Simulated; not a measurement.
**Notes on HgPd**

```
Hg Pd
1.0
     4.53653    0.00000    0.00000
     0.00000    4.53653    0.00000
     0.00000    0.00000    3.70225
Hg Pd
2 2
Direct
  0.00000 0.50000 0.50000
  0.50000 0.00000 0.50000
  0.00000 0.00000 0.00000
  0.50000 0.50000 0.00000
```

Level: PBE, no spin polarisation; 420 eV; 8×8×9 Γ-centred mesh; fermi-dirac occupations (width 0.1 eV); the program, fixed geometry.

Q: What is the formation energy?

A: -0.16 eV an atom against the elements' usual phases (free molecules for gases, crystals otherwise, with no correction for O₂ or N₂), so it is bound against them; other compounds may still compete. Relaxing would lower it.

Q: What happens at the Fermi level?

A: It is a metal, with about 1 states/eV a cell as the mean within 0.25 eV of the Fermi level.

Q: Describe some of the short contacts.

A: Hg–Pd at 2.93 Å: least valence density 0.23 e/Å³ and ELF 0.18 there. Hg–Hg at 3.21 Å: least valence density 0.16 e/Å³ and ELF 0.15 there. Pd–Pd at 3.21 Å: least valence density 0.15 e/Å³ and ELF 0.17 there. Both are smooth PAW fields, read partly inside the augmentation spheres.

Q: Is the cell too large or too small?

A: The pressure is -5.4 GPa (compression positive), so with the atoms held at these fractions the cell would first shrink.

Q: Which element gives electrons and which takes them?

A: Bader charges in e: Hg +0.08, Pd -0.08. In the mean Hg gives up most and Pd takes most.

Origin: a known structure type with other elements, at an estimated volume, so it need not be a known compound.

Timing: the run behind this (4 atoms in its input) needed 28 s on one thread (processor not recorded). The program was a development build.
